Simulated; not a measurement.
Two states of FeBrO

```
Fe O Br
1.0
     3.85239   -0.03909   -0.01374
    -0.08287    8.59097    0.01762
    -0.01209    0.00732    3.59164
Fe O Br
2 2 2
Cartesian
  0.0283 0.7515 1.8109
  1.8558 7.7187 3.5893
  3.7434 7.8564 3.5409
  1.8845 0.7297 1.7670
  -0.0095 2.5711 0.0054
  1.8397 6.0162 1.8361
```

Single point with PBE, with U = 5.65 eV and J = 0.48 eV on Fe d (all-electron-ortho-atomic projectors). Cutoff 420 eV, PAW datasets, 5×2×5 (shifted by 0, 0.5, 0 steps) k mesh, fermi-dirac filling (width 0.0595 eV).

State A: Fe1 up, Fe2 down (collinear spin). State B: Fe1 up, Fe2 up, O3 up, O4 up (collinear spin).

Which state is lower, and how do they differ?

State A is lower by 1.8 meV an atom at zero smearing.

| state | free energy (meV/atom) | largest moment in a small sphere (μB) | net moment (μB/cell) | gap on mesh (eV) | pressure (GPa) | largest force (eV/Å) |
| --- | --- | --- | --- | --- | --- | --- |
| A | 0.0 | 3.70 | 0.00 | 0.94 | 2.2 | 2.33 |
| B | 1.8 | 3.71 | 10.00 | 0.93 | 2.3 | 2.25 |

Origin: a cell with some sites substituted, so it need not be a known compound. Caveats: an odd or shifted mesh can miss the band edges, so this level's true gap may be smaller; atoms or cell far from equilibrium; gaps of Fe, Co and Ni magnets come out low on these datasets.

Run times: two timed runs behind this (inputs of 6 atoms) needed 66 s of wall time each, on one thread (processor not recorded). The program was a development build.
